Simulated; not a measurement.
## TiS: computed properties

Computed with DFT PBE, scalar-relativistic, plane waves, PAW.

Plane waves to 420 eV, a k mesh through Γ of 20×20×20 on the computed 4-atom cell and Gaussian smearing (0.10 eV); no spin polarisation.

The structure is relaxed at this level of theory with its symmetry kept, and needn't be the ground state of this composition.

```cif
data_structure
_symmetry_space_group_name_H-M 'I4_1md'
_symmetry_Int_Tables_number 109
_cell_length_a 3.2350
_cell_length_b 3.2350
_cell_length_c 11.3556
_cell_angle_alpha 90.000
_cell_angle_beta 90.000
_cell_angle_gamma 90.000
_cell_volume 118.84
loop_
_atom_site_label
_atom_site_type_symbol
_atom_site_symmetry_multiplicity
_atom_site_Wyckoff_symbol
_atom_site_fract_x
_atom_site_fract_y
_atom_site_fract_z
_atom_site_occupancy
Ti1 Ti 4 a 0.50000 0.00000 0.22828 1
S1 S 4 a 0.50000 0.00000 0.81232 1
```

(1) Formation energy from the elements' standard states (uncorrected)?

(2) Kohn–Sham band gap?

(3) Density of states at the Fermi level?

(4) Orbital (Löwdin) character within 0.5 eV of the Fermi level?

(5) Bulk modulus?

(6) Its pressure derivative?

(7) Bader charge by site (e)?

Results:

(1) -1.484 eV/atom.

(2) none (metal).

(3) 0.1 states/eV per cell.

(4) Ti 3d 89 %, unprojected 5 %.

(5) 141 GPa.

(6) 4.4.

(7) Ti (2 in the cell) 1.30, S (2 in the cell) -1.30.

The cell was found from a structure generator's guess, not taken from experiment. Löwdin shares on free-atom orbitals overweight diffuse shells.

Wall time of the runs with 4 atoms in the input, where recorded: PBE cell relaxation, 77 s; PBE single point, 2.1 min. They ran on one thread of AMD EPYC 9R45 (Zen 5). Launch command: `dft run input.yaml --threads 1 --pin off --max-ram 3072MiB --backend cpu --events-out ev --progress --plain --runs-dir out`. The times give a sense of scale, and aren't a controlled comparison. The hosts were shared, and the program was a development build.
